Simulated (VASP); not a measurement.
Wanted: the native input for a VASP 6.6.1 run.

* Task: single point
* Functional: PBE
* Potentials or basis: VASP PAW PBE potentials, release 64 (Hf_pv)
* Cutoff: 520 eV
* k mesh: 16 × 16 × 16
* Occupations: gaussian, width 0.05 eV
* Spin: no spin polarisation
* Dipole correction: no
* Further INCAR settings: ALGO = Normal; EDIFF = 1e-06; NBANDS = 11

The structure of Hf lies in POSCAR:

```
Hf
1.0
   -1.7735988343      1.7735988343      1.7735988343
    1.7735988343     -1.7735988343      1.7735988343
    1.7735988343      1.7735988343     -1.7735988343
Hf
1
Direct
    0.0000000000      0.0000000000      0.0000000000
```

This isn't the form of Hf at room conditions, which is hcp.

One way to write it, as run:

INCAR

```
SYSTEM = Hf
PREC     = Accurate       ! precision mode
ENCUT    = 520            ! plane-wave cutoff, eV
EDIFF    = 1E-6           ! SCF threshold, eV
ISMEAR   = 0              ! smearing method
SIGMA    = 0.05           ! smearing width, eV
LREAL    = .FALSE.        ! projectors in reciprocal space
LASPH    = .TRUE.         ! aspherical terms in the spheres
NELM     = 100            ! most SCF steps
ALGO     = Normal         ! electronic algorithm
ISIF     = 2              ! what is computed and relaxed
LWAVE    = .FALSE.        ! write WAVECAR
LCHARG   = .TRUE.         ! write CHGCAR
GGA      = PE             ! functional
LELF     = .TRUE.         ! ELF
LVHAR    = .TRUE.       
NBANDS   = 11             ! bands
```

KPOINTS

```
Automatic mesh
0
G
  16 16 16
  0 0 0
```

Potentials or basis: VASP PAW PBE potentials, release 64 (Hf_pv).

Run with:

```sh
$ cat potpaw_PBE.64/Hf_pv/POTCAR > POTCAR
$ mpirun -np 1 vasp_std > vasp.out
```

Results of the run:

| Item | Value |
| --- | --- |
| Pressure | -0.6 GPa |
| Band gap on the k mesh | none (metal or under the smearing width) |

Run time: 9.1 s on 1 thread of Intel(R) Xeon(R) 6975P-C (Granite Rapids), with other jobs on the host, peak memory 0.16 GiB.
